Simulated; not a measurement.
**Two runs on GdBi**

The cell was built from the rocksalt type and relaxed in the same program; it needn't be a known or the stable phase. The listed cell was then made from it by scaling, straining or moving an atom.

First run: DFT, PBE, PAW with the program's default frozen-core files, scalar-relativistic.

Command: `dft run input.yaml --threads 1 --pin off --max-ram 3072MiB --backend cpu --events-out ev --progress --plain --runs-dir out` The run took 11 s on 1 thread of Intel(R) Xeon(R) Platinum 8488C (Sapphire Rapids), on a shared host.

```yaml
crystal:
  lattice:
    - [0.0, 3.1492766721, 3.1492766721]
    - [3.1492766721, 0.0, 3.1492766721]
    - [3.1492766721, 3.1492766721, 0.0]
  atoms:
    - { symbol: Gd, position: [0.0, 0.0, 0.0], spin: 7.0 }
    - { symbol: Bi, position: [0.5, 0.5, 0.5] }
magnetization:
  spin_polarized: true
kpoints:
  mp_grid: { grid: [11, 11, 11] }
scf:
  occupations: { method: fermi_dirac, width: 0.05 }
hamiltonian:
  xc: pbe
  pseudopotentials: { kind: paw }
output:
  forces: true
  stress: true
  eigenvalues: true
  efg: { contact_densities: true }
```

Result: converged; pressure 2.80 GPa; moment 6.98 μB; 11 SCF iterations.

Semilocal functionals without a Hubbard term describe localised f shells poorly; where the shell is localised, the real material differs.

Spin–orbit coupling is left out, though it moves levels of the heavy atoms by tenths of an eV or more.

The input is then changed:

```diff
@@ -12,5 +12,5 @@
   mp_grid: { grid: [11, 11, 11] }
 scf:
-  occupations: { method: fermi_dirac, width: 0.05 }
+  occupations: { method: tetrahedron }
 hamiltonian:
   xc: pbe
@@ -21,3 +21,9 @@
   eigenvalues: true
   efg: { contact_densities: true }
+  write_density: true
+  write_potential: true
+  elf: true
+  volumetric_format: npy
+basis:
+  xc_grid: 1
```

Question: What does the second run give?

Answer: It converged; energy at zero smearing 0.0 meV/atom from the first run; pressure 2.82 GPa; moment 6.99 μB; 15 SCF iterations.
